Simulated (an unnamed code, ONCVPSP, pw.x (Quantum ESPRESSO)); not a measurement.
# From atom to crystal: ONCV potential for B

| Item | Value |
| --- | --- |
| Element | B |
| Generator | ONCVPSP 4.0.1.1 (patched build) |
| Type | optimised norm-conserving Vanderbilt (ONCV) |
| Functional | LDA (Perdew-Wang 92) |
| Relativity | scalar-relativistic |
| Frozen core | [He] |
| Valence charge | 3 |
| Reference configuration | 2s2 2p1 |
| Partial waves | 2s: rc 1.30 bohr, ncon 4, nbas 8, qcut 4.9 1/bohr, 2 projectors, debl 3.8 Ha; 2p: rc 2.90 bohr, ncon 5, nbas 9, qcut 5.2 1/bohr, 2 projectors, debl 0.9 Ha; d scattering state at 0.11 Ha: rc 2.20 bohr, ncon 4, nbas 7, qcut 3.8 1/bohr, 2 projectors, debl 1.9 Ha |
| Local potential | polynomial inside 1.15 bohr (lpopt 5, dvloc0 0 Ha) |
| Core correction | Teter function, fcfact 5.75, rcfact 1.7 |

Crystal test: bcc B in pw.x 7.5, no spin, 18³ k-points, Fermi–Dirac smearing 0.01 Ry, cutoffs 105/420 Ry. The reference is all-electron LAPW (unnamed code) with the same functional, mesh and smearing; V0 and B0 come from Birch–Murnaghan fits to the pressures at five volumes. Errors are pseudo minus all-electron; Δ is the rms difference of the E(V) curves that follow from these fits, minima aligned, over ±6 % about the mean V0. Mesh and smearing are coarse, so the numbers serve the comparison and aren't converged zero-temperature values; the lattice is a test structure that the element need not adopt.

All-electron: a0 = 2.281 Å (V0 = 5.93 Å³/atom), B0 = 251.5 GPa.

Task: How far does the potential miss the all-electron equation of state?

Result: mean pressure error (GPa): -14.48. The pressure does not cross zero within the volumes sampled, so no fit is given. The largest radius (2.90 bohr) exceeds half the bond length (1.87 bohr), so the spheres overlap, which is one possible source of error among others. This is a poor potential for the solid.

```csv
V (Å³/atom),P all-electron (GPa),P pseudo (GPa)
5.642,14.08,-3.35
5.791,6.50,-9.25
5.939,-0.20,-14.49
6.087,-6.10,-19.12
6.236,-11.26,-23.17
```

Task: At the middle volume, how do free energy and pressure move when the wave cutoff is lowered (ecutrho kept at four times it)?

Result:

```csv
cutoff (Ry),shift of F (meV/atom),shift of P (GPa)
47,+5.3,-0.20
63,+2.1,+0.03
84,+1.5,-0.01
```

The run at the middle volume (195 k-points, 5 iterations) took about 16 s on one core of a shared host (Neoverse-N1, 64 threads, 124 GiB, load 56).
